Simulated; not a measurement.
System: NiF2, 6 atoms in the cell.

These are results of a development build, PBE, plane waves, PAW datasets (generated hard set), not measurements.

Cutoff 700 eV; k-mesh 4×4×6 Γ-centred; fixed occupations; starting moments Ni1 2, Ni2 -2 μB.

```
Ni F
1.0
     4.65000    0.00000    0.00000
     0.00000    4.65000    0.00000
     0.00000    0.00000    3.08400
Ni F
2 4
Cartesian
  0.0000 0.0000 0.0000
  2.3250 2.3250 1.5420
  1.4136 1.4136 0.0000
  3.2364 3.2364 0.0000
  3.7386 0.9114 1.5420
  0.9114 3.7386 1.5420
```

Question: Would the cell expand or shrink if it were free to relax?

Answer: The pressure is 4.07 GPa, so at these settings the cell is compressed and would expand.

Question: Which atom feels the largest force? Give all forces.

Answer: F3 and F4 and F5 and F6, 0.081 eV/Å each.

```csv
atom,Fx (eV/Å),Fy (eV/Å),Fz (eV/Å),moment (μB)
Ni1,0.000,0.000,0.000,1.60
Ni2,0.000,0.000,0.000,-1.60
F3,-0.057,-0.057,0.000,-0.04
F4,0.057,0.057,0.000,-0.04
F5,-0.058,0.058,0.000,0.04
F6,0.058,-0.058,0.000,0.04
```
Site moments are counted near each atom and needn't add up to the net moment.

Question: Metal or insulator on this mesh?

Answer: Gapped, with 1.39 eV between the highest filled and lowest empty level on the mesh.

The stress includes the program's correction for the finite plane-wave basis.

A gap read on the mesh is an upper bound of this method's gap, since the mesh can miss a band edge. The k-mesh is modest, so these values aren't fully converged in k. One magnetic order was tried; another may lie lower. Semilocal functionals give gaps that mostly lie well below measured ones.
